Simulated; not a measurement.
Which starts lead to the lowest HfNb3O3 cell?

Computed with DFT PBE, scalar-relativistic, plane waves, PAW. Each cell gets a short relaxation within its symmetry: 420 eV, a coarse mesh through Γ, smearing of 0.2 eV, at most 16 steps to 0.08 eV/Å and 0.8 GPa. No spin polarisation. Energies are free energies per atom, good to about 0.1 eV/atom between metallic cells, end volumes are rough, and groups of ends are read at 0.1 Å.

The candidates are structure types from databases with the species swapped, cells proposed by chemical analogy and random cells on Wyckoff sites, with guessed sizes. Not shown: 5 further candidates, unfinished, in doubt or set aside.

```
 #                     made from                               sites  V start (Å³/atom)
 1  proposed by analogy (P4/mmm)          Hf 1a; Nb 1b, 2h; O 2g, 1c               13.0
 2          random sites (P-62m)                  Hf 1b; Nb 3g; O 3f               15.4
 3          Ca3BN3 cell (P4/mmm)          Hf 1b; Nb 2h, 1a; O 2g, 1c               12.7
 4           random sites (Cmmm)          Hf 2c; Nb 4e, 2d; O 4l, 2b               15.4
 5           random sites (P3m1)          Hf 1a; Nb 1c, 1b, 1b; O 3d               16.3
 6          LiCu3O3 cell (Pm-3m)                  Hf 1b; Nb 3d; O 3c               11.9
 7          random sites (P-6m2)                  Hf 1b; Nb 3j; O 3k               14.9
 8           random sites (R-3m)                  Hf 3b; Nb 9d; O 9e               14.3
 9   proposed by analogy (Pm-3m)                  Hf 1a; Nb 3c; O 3d               13.0
10         Ca3AsCl3 cell (Pm-3m)                  Hf 1a; Nb 3d; O 3c               14.3
11         Ce3GaBr3 cell (Pm-3m)                  Hf 1b; Nb 3c; O 3d               13.8
12          random sites (P-6m2)          Hf 1f; Nb 1e, 1a, 1c; O 3k               13.2
13         random sites (P4/mmm)          Hf 1b; Nb 1a, 2e; O 2f, 1c               15.6
14         random sites (P6/mmm)                  Hf 1b; Nb 3f; O 3g               15.3
15          random sites (P-6m2)          Hf 1b; Nb 1a, 1d, 1f; O 3k               16.7
16            Mg3BN3 cell (Pmmm)          Hf 1c; Nb 1a, 2t; O 1f, 2q               11.4
17            random sites (P-6)                  Hf 1a; Nb 3k; O 3j               16.8
18             Zn3SbN3 cell (Cm)          Hf 2a; Nb 2a, 4b; O 4b, 2a               13.2
19          NbZn3Ga3 cell (R-3m)                  Hf 3a; Nb 9d; O 9e               13.8
20           random sites (P4mm)          Hf 1a; Nb 2c, 1b; O 2c, 1b               16.2
21          random sites (Pm-3m)                  Hf 1a; Nb 3c; O 3d               15.1
22         random sites (P6/mmm)                  Hf 1a; Nb 3f; O 3g               13.4
23           random sites (C2/m)          Hf 2d; Nb 4f, 2a; O 2b, 4e               13.7
24  proposed by analogy (P4/mmm)          Hf 1a; Nb 2e, 1c; O 2f, 1d               13.0
25     proposed by analogy (R3m)  Hf 3a; Nb 3a, 3a, 3a; O 3a, 3a, 3a               13.0
26           random sites (R-3m)              Hf 3b; Nb 9d; O 3a, 6c               13.4
```

**Question.** Which candidates end lowest after the short relaxation, and how do the others rank?

**Answer.** The lowest end has space group Cm (No. 8) and 14.9 Å³/atom; only candidate 18 reaches it. The lowest start before relaxing, candidate 9, ends close behind. 4 other ends lie within 0.1 eV/atom of it, so the top isn't resolved yet.

```
 #  E start (eV/atom)  E end (eV/atom)  end group  V end (Å³/atom)       finished  same end as
18               0.56             0.00         Cm             14.9            yes            -
 6               0.03             0.01      Pm-3m             12.4            yes            -
 9               0.03             0.01      Pm-3m             12.5            yes            6
21               0.29             0.01      Pm-3m             12.5            yes            6
 8               1.64             0.01      Pm-3m             12.4            yes            6
 7               1.43             0.02      P-6m2             13.6            yes            -
 1               0.24             0.08     P4/mmm             12.6            yes            -
24               0.12             0.09     P4/mmm             12.5            yes            -
17               3.01             0.14      P-62m             15.1            yes            -
26               2.55             0.15       R-3m             14.5            yes            -
25               0.20             0.15        R3m             12.7            yes            -
16               4.12             0.20       Pmmm             12.6            yes            -
 3               5.32             0.26     P4/mmm             12.7            yes            -
14               1.66             0.33     P6/mmm             14.9            yes            -
20               4.00             0.49       P4mm             14.6  stopped early            -
23               1.32             0.57       Cmmm             15.5  stopped early            -
 2               2.78             0.64      P-62m             16.9            yes            -
 5               5.87             0.67       P3m1             16.5            yes            -
22               1.83             0.73     P6/mmm             17.9            yes            -
11               1.48             1.35      Pm-3m             15.7            yes            -
10               1.42             1.35      Pm-3m             15.7            yes           11
19               1.80             1.35      Pm-3m             15.7            yes           11
12               3.95             1.44     P6/mmm             13.1  stopped early            -
15               8.90             1.52     P6/mmm             26.2            yes            -
 4               2.29             1.55     P4/mmm             19.8            yes            -
13               2.38             2.29     P4/mmm             16.6            yes            -
```

Energies count from the lowest end; groups are read at 0.1 Å. Cells stopped early, at the step cap or the time limit, are upper bounds. Ends are matched loosely, so a merged end can be a slightly distorted copy, and ends listed apart can be strained forms of one structure.

Spin–orbit coupling, which can matter for Hf, is left out. A magnetic state wasn't ruled out in cells without spin, among them Cm, Pm-3m, P-6m2. The runs shown took about 31 CPU minutes on Intel(R) Xeon(R) Processor @ 2.70GHz, a shared host. Some candidate types were left out of the draw beforehand, so a known form may be missing.
